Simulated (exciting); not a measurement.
Input of an exciting sodium run:

File run_exciting.py:

```python
import subprocess
import xml.etree.ElementTree as ET
from ase.io import read
from ase.units import Bohr

atoms = read("POSCAR")
rmt = {'Al': 2.0, 'Cl': 1.9}  # bohr
tasks = """
<groundstate do="fromscratch" ngridk="5 5 5" rgkmax="6" gmaxvr="14" lmaxapw="10" lmaxmat="10" lmaxvr="8" xctype="LDA_PW" stype="Gaussian" swidth="0.00018375" nempty="10" ValenceRelativity="iora*" epsengy="1e-05" epspot="1e-05" maxscl="60" outputlevel="normal"/>
<xs xstype="TDDFT" ngridk="6 6 6" vkloff="0.097 0.273 0.493" nempty="30" gqmax="2" broad="0.007" scissor="0.018375" tevout="true">
  <energywindow intv="0 0.7" points="250"/>
  <tddft fxctype="RPA"/>
  <qpointset>
    <qpoint>0 0 0</qpoint>
  </qpointset>
</xs>
"""

root = ET.Element("input")
ET.SubElement(root, "title").text = "AlCl"
structure = ET.SubElement(root, "structure", speciespath="./", tshift="false")
crystal = ET.SubElement(structure, "crystal", scale="1.0")
for vector in atoms.cell / Bohr:
    ET.SubElement(crystal, "basevect").text = " ".join(f"{x:.12f}" for x in vector)
symbols = atoms.get_chemical_symbols()
for element in dict.fromkeys(symbols):
    species = ET.SubElement(structure, "species", speciesfile=element + ".xml", rmt=str(rmt[element]))
    for symbol, position in zip(symbols, atoms.get_scaled_positions(wrap=False)):
        if symbol == element:
            ET.SubElement(species, "atom", coord=" ".join(f"{x:.12f}" for x in position))
root.extend(ET.fromstring("<tasks>" + tasks + "</tasks>"))
ET.indent(root)
ET.ElementTree(root).write("input.xml")
subprocess.run(["exciting_smp"], check=True)
```

Contents of POSCAR:

```
AlCl
1.0
    0.0000000000      2.8486347600      2.8486347600
    2.8486347600      0.0000000000      2.8486347600
    2.8486347600      2.8486347600      0.0000000000
Al Cl
1 1
Direct
    0.5000000000      0.5000000000      0.5000000000
    0.0000000000      0.0000000000      0.0000000000
```

Potentials or basis: all-electron LAPW+lo, shipped species files, valence relativity iora*.

Launch:

```bash
$ OMP_NUM_THREADS=1 python run_exciting.py
```

(1) Estimate the band gap on the k mesh.

Results:

(1) 1.57 eV, indirect (least direct gap 1.69 eV).

Caveat: the scissor shift is a trial value, not fitted to this crystal; an odd mesh through Γ misses points on the zone boundary, where band edges often lie.

The exciting run behind this (2 atoms in its input) needed 3.3 min of wall time on one thread of Arm Neoverse V1. The host was shared with other jobs, which can slow a run.
